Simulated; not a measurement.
# Two states of EuSi₂Ir₂

```
Eu Si Ir
1.0
    -0.00044    4.06850    0.00414
     4.05601   -0.00044    0.00592
     2.02044    2.02889   -5.06109
Eu Si Ir
1 2 2
Cartesian
  2.1555 5.7742 -4.8667
  2.0704 2.0503 -1.4789
  4.0523 4.1687 -3.7328
  1.9828 4.1242 -2.5325
  4.1493 2.0472 -2.4114
```

Single point with r2SCAN. Cutoff 500 eV, PAW datasets, 5×5×4 (shifted by 0.5, 0.5, 0 steps) k mesh, fermi-dirac filling (width 0.1 eV).

State A: no moments (no spin polarisation). State B: Eu1 up (collinear spin).

**Question.** Which state is lower, and how do they differ?

**Answer.** State B is lower by 1412.7 meV an atom at zero smearing; in free energy at this smearing B lies -1410.5 meV an atom from A.

```
state  free energy (meV/atom)  largest moment in a small sphere (μB)  net moment (μB/cell)  gap on mesh (eV)  pressure (GPa)  largest force (eV/Å)
    A                  1410.5                                   0.00                  0.00             metal            13.6                  4.62
    B                     0.0                                   6.58                  6.87             metal            16.5                  4.29
```

Origin: a strained cell with displaced atoms, so it need not be a known compound. Caveats: the k mesh is coarse if the cell is a metal; atoms or cell far from equilibrium; f shells without a U or exact exchange are poorly placed; open f shell without moments.

Timing: of two timed runs behind this (inputs of 5 atoms), the shorter needed 48 s of wall time and the longer 87 s, on one thread (processor not recorded). The program was a development build.
